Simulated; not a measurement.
Computed with an electronic-structure code, DFT PBE, scalar-relativistic, plane waves, PAW. All cells share a 420 eV cutoff and Γ-centred k meshes spaced at most about 0.3 Å⁻¹ (about 0.25 or finer for metals, 2π included). Cells run with spin keep no moment; the others have no spin polarisation.

All energies are static (0 K, no zero-point motion).

Two relaxed structures of TiGa3Se2:

A.

```
Ti Ga Se
1.0
     2.10173   -8.27710    0.00000
     2.10173    8.27710    0.00000
     0.00000    0.00000    3.59538
Ti Ga Se
1 3 2
Cartesian
  0.0000 0.0000 0.0000
  2.1017 0.0000 1.7977
  2.1017 3.0294 0.0000
  2.1017 -3.0294 0.0000
  2.1017 6.2831 1.7977
  2.1017 -6.2831 1.7977
```

B.

```
Ti Ga Se
1.0
     3.54225    0.00000    0.00000
    -1.77112    3.06767    0.00000
     0.00000    0.00000   11.40707
Ti Ga Se
1 3 2
Direct
  0.00000 0.00000 0.50000
  0.33333 0.66667 0.16336
  0.66667 0.33333 0.83664
  0.00000 0.00000 0.00000
  0.33333 0.66667 0.63943
  0.66667 0.33333 0.36057
```

Question: Which would you expect to be lower, and how large is the difference?

Answer: B is lower, by 157 meV/atom. A has space group Cmmm (No. 65), 20.8 Å³/atom and no gap on its mesh; B has space group P-3m1 (No. 164), 20.7 Å³/atom and no gap. Counting Se atoms around Ga and Ti (those within 1.25 times the shortest such distance or 1.15 times the sum of covalent radii, 1.27 where that leaves under three; the shortest distance is added where it exceeds 1.18 times the sum of covalent radii; a slash parts the counts of unlike sites), A has Ti 4, Ga 4 from 2.9 Å/4 from 3.0 Å and B has Ti 6, Ga 3 from 3.0 Å/6 from 4.6 Å. In A, around Ti lie 4 Se at 2.68 Å and 4 Ga at 2.77 Å; Ga on a site of symmetry mmm has 4 Ti at 2.77 Å and 4 Se at 2.90 Å; Se is surrounded by 2 Ti at 2.68 Å and 6 Ga at 2.90–2.95 Å; 1 more site not described. In B, Ti is surrounded by 6 Se at 2.59 Å and 6 Ti at 3.54 Å; around Ga on a site of symmetry 3m lie 3 Ga at 2.77 Å, 3 Se at 3.04 Å and 6 Ga at 3.54 Å; around Se lie 3 Ti at 2.59 Å and 3 Ga at 3.04 Å; 1 more site not described. Both come from invented guesses. The lowest form computed isn't among them: it has space group P2_1/m (No. 11), 21.4 Å³/atom and lies 57 meV/atom below the best shown.

In P-3m1 an odd number of electrons in the primitive cell allows no gap without spin; a larger cell or a magnetic state could open one. A magnetic state wasn't ruled out in cells without spin, among them P-3m1. Cells relaxed within their symmetry can be saddle points. Some structure types and database cells were kept out of the candidates from the start, so a known form may be missing.
